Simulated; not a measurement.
Molecular dynamics on a 2×2×2 supercell (24 atoms) of CdBr2 (fluorite), relaxed with r2SCAN. Forces come from PBE: a Langevin thermostat at fixed volume, 600 K, steps of 2 fs. Spin polarisation is off, nuclei are classical, and the run is far too short for thermal averages. The structure comes from a prototype and may be hypothetical.

```yaml
crystal:
  lattice:
    - [0.0, 6.9408588525, 6.9408588525]
    - [6.9408588525, 0.0, 6.9408588525]
    - [6.9408588525, 6.9408588525, 0.0]
  atoms:
    - { symbol: Cd, position: [0.0, 0.0, 0.0] }
    - { symbol: Br, position: [0.125, 0.125, 0.125] }
    - { symbol: Br, position: [0.375, 0.375, 0.375] }
    - { symbol: Cd, position: [0.0, 0.0, 0.5] }
    - { symbol: Br, position: [0.125, 0.125, 0.625] }
    - { symbol: Br, position: [0.375, 0.375, 0.875] }
    - { symbol: Cd, position: [0.0, 0.5, 0.0] }
    - { symbol: Br, position: [0.125, 0.625, 0.125] }
    - { symbol: Br, position: [0.375, 0.875, 0.375] }
    - { symbol: Cd, position: [0.0, 0.5, 0.5] }
    - { symbol: Br, position: [0.125, 0.625, 0.625] }
    - { symbol: Br, position: [0.375, 0.875, 0.875] }
    - { symbol: Cd, position: [0.5, 0.0, 0.0] }
    - { symbol: Br, position: [0.625, 0.125, 0.125] }
    - { symbol: Br, position: [0.875, 0.375, 0.375] }
    - { symbol: Cd, position: [0.5, 0.0, 0.5] }
    - { symbol: Br, position: [0.625, 0.125, 0.625] }
    - { symbol: Br, position: [0.875, 0.375, 0.875] }
    - { symbol: Cd, position: [0.5, 0.5, 0.0] }
    - { symbol: Br, position: [0.625, 0.625, 0.125] }
    - { symbol: Br, position: [0.875, 0.875, 0.375] }
    - { symbol: Cd, position: [0.5, 0.5, 0.5] }
    - { symbol: Br, position: [0.625, 0.625, 0.625] }
    - { symbol: Br, position: [0.875, 0.875, 0.875] }
kpoints:
  mp_grid: { grid: [2, 2, 2] }
hamiltonian:
  xc: pbe
scf:
  occupations: { method: fermi_dirac, width: 0.052 }
md:
  ensemble: nvt_langevin
  temperature: 600
  timestep: 2.0
  n_steps: 40
  initial_velocities: maxwell_boltzmann
  seed: 6547
```

Command: `dft run input.yaml --threads 4 --pin off --max-ram 3686MiB --backend cpu --events-out ev --progress --plain --runs-dir out`. Wall time 6.3 min on 4 threads of Arm Neoverse V2, on a shared host; peak host memory 2.9 GiB.

| step | t (fs) | T (K) | free energy F from step 0 (meV/atom) | kinetic energy (meV/atom) | largest force (eV/Å) |
| --- | --- | --- | --- | --- | --- |
| 0 | 0 | 575 | 0.0 | 74.3 | 0.00 |
| 1 | 2 | 527 | 0.1 | 68.1 | 0.05 |
| 2 | 4 | 558 | 0.3 | 72.2 | 0.09 |
| 3 | 6 | 547 | 0.6 | 70.7 | 0.13 |
| 4 | 8 | 511 | 1.0 | 66.0 | 0.17 |
| 5 | 10 | 520 | 1.5 | 67.2 | 0.20 |
| 6 | 12 | 515 | 2.1 | 66.5 | 0.24 |
| 7 | 14 | 473 | 2.9 | 61.1 | 0.28 |
| 8 | 16 | 445 | 3.7 | 57.6 | 0.31 |
| 9 | 18 | 477 | 4.5 | 61.6 | 0.35 |
| 10 | 20 | 484 | 5.5 | 62.5 | 0.40 |
| 11 | 22 | 527 | 6.7 | 68.2 | 0.44 |
| 12 | 24 | 517 | 8.0 | 66.8 | 0.49 |
| 13 | 26 | 500 | 9.5 | 64.7 | 0.54 |
| 14 | 28 | 449 | 10.9 | 58.1 | 0.59 |
| 15 | 30 | 458 | 12.5 | 59.2 | 0.67 |
| 16 | 32 | 440 | 14.2 | 56.8 | 0.75 |
| 17 | 34 | 391 | 15.9 | 50.6 | 0.82 |
| 18 | 36 | 366 | 17.6 | 47.4 | 0.89 |
| 19 | 38 | 349 | 19.2 | 45.1 | 0.96 |
| 20 | 40 | 363 | 21.0 | 46.9 | 1.04 |
| 21 | 42 | 342 | 22.8 | 44.3 | 1.13 |
| 22 | 44 | 338 | 24.6 | 43.7 | 1.21 |
| 23 | 46 | 356 | 26.3 | 46.0 | 1.29 |
| 24 | 48 | 339 | 28.1 | 43.8 | 1.36 |
| 25 | 50 | 345 | 29.9 | 44.6 | 1.42 |
| 26 | 52 | 374 | 31.7 | 48.3 | 1.48 |
| 27 | 54 | 400 | 33.5 | 51.7 | 1.55 |
| 28 | 56 | 403 | 35.4 | 52.1 | 1.63 |
| 29 | 58 | 398 | 37.4 | 51.5 | 1.72 |
| 30 | 60 | 350 | 39.4 | 45.2 | 1.80 |
| 31 | 62 | 334 | 41.0 | 43.2 | 1.87 |
| 32 | 64 | 347 | 42.5 | 44.8 | 1.93 |
| 33 | 66 | 350 | 43.9 | 45.2 | 2.00 |
| 34 | 68 | 392 | 45.0 | 50.6 | 2.06 |
| 35 | 70 | 389 | 45.7 | 50.2 | 2.11 |
| 36 | 72 | 410 | 46.0 | 53.0 | 2.15 |
| 37 | 74 | 431 | 46.0 | 55.6 | 2.17 |
| 38 | 76 | 464 | 45.8 | 60.0 | 2.16 |
| 39 | 78 | 471 | 45.4 | 60.9 | 2.13 |
| 40 | 80 | 453 | 44.8 | 58.5 | 2.08 |

The temperature starts at 575 K, is lowest at step 31 (334 K, 62 fs) and ends at 453 K. The thermostat hasn't had time to restore it. The atoms start on their lattice sites with kinetic energy alone, so much of it first passes into potential energy. By the last step the atoms have moved 0.20 Å in the root mean square, the drift of the whole cell taken out, 0.34 Å at most.

Positions (Å) and forces (eV/Å) at step 40:
```
Cd  -0.107   0.141  -0.054     0.327  -0.008  -0.012
Br   1.660   1.663   1.846     0.118   0.357  -0.740
Br   5.142   5.034   5.160     0.821   0.110   0.083
Cd   3.522   3.295  -0.002    -0.154  -0.139   0.080
Br   4.903   5.301   1.719     1.007  -1.440  -1.115
Br   8.591   8.800   5.011     0.034  -0.728   1.019
Cd   3.282  -0.128   3.652     0.070   0.181  -0.445
Br   4.980   1.620   5.149     0.356   0.014   0.102
Br   8.594   5.308   8.667     0.057  -0.234   0.185
Cd   6.921   3.370   3.232    -0.210   0.414   0.350
Br   8.707   5.248   5.186    -0.049  -0.166   0.357
Br  12.006   8.604   8.703     0.262   0.601  -0.676
Cd   0.020   3.503   3.739    -0.111   0.368  -0.341
Br   1.864   5.082   5.308    -0.071   0.561   0.027
Br   5.257   8.641   8.633    -0.607   0.159  -0.272
Cd   3.694   6.808   3.260    -1.085   0.634   1.277
Br   5.130   8.685   5.070     0.071  -0.242   0.343
Br   8.396  12.220   8.693     0.014  -0.043   0.031
Cd   3.582   3.328   6.925    -0.237   0.225   0.008
Br   5.343   5.183   8.761    -0.877  -0.227  -0.212
Br   8.741   8.689  12.149    -0.594  -0.067   0.173
Cd   7.004   6.750   7.008    -0.188   0.160  -0.136
Br   8.492   8.775   8.692     0.890  -0.243  -0.534
Br  12.234  12.198  12.111     0.153  -0.247   0.448
```
